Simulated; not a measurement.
## A strain series on LaN (rocksalt): uniaxial along z, other directions held

LaN (rocksalt), relaxed with r2SCAN, then strained (uniaxial along z, other directions held; changes of length per length, axes as in the cell below) with the atoms relaxed again within the symmetry that is left. It is cubic, Fm-3m (No. 225); conventional cell a = 5.306 Å, 18.67 Å³ an atom. La has 6 N at 2.65 Å; N has 6 La at 2.65 Å. Calculated for a static, non-magnetic cell.

```
CELL_PARAMETERS angstrom
0.00000 2.65276 2.65276
2.65276 0.00000 2.65276
2.65276 2.65276 0.00000
ATOMIC_POSITIONS crystal
La 0.00000 0.00000 0.00000
N 0.50000 0.50000 0.50000
```

Gaps are the least over each mesh (HSE06 6×6×6 when unstrained) and the special points, which keep their unstrained names.

```
strain (%)  gap, HSE06 (eV)  edges, HSE06
     -4.87            0.030             X
     -3.39            0.292             X
     -1.87            0.525             X
     -1.81            0.533             X
       0.0            0.787             X
```

The runs are scalar-relativistic, without spin-orbit coupling.

The meshes of the hybrids are coarse, so their gaps aren't converged to the digits shown.

Cost: 5 timed runs behind this (HSE06 single point; inputs of 2 atoms) took 27 to 59 s of wall time each (median 36 s), on 2 to 4 threads of Intel Xeon 6975P-C (Granite Rapids), where recorded. Some hosts were shared, and the program was a development build.
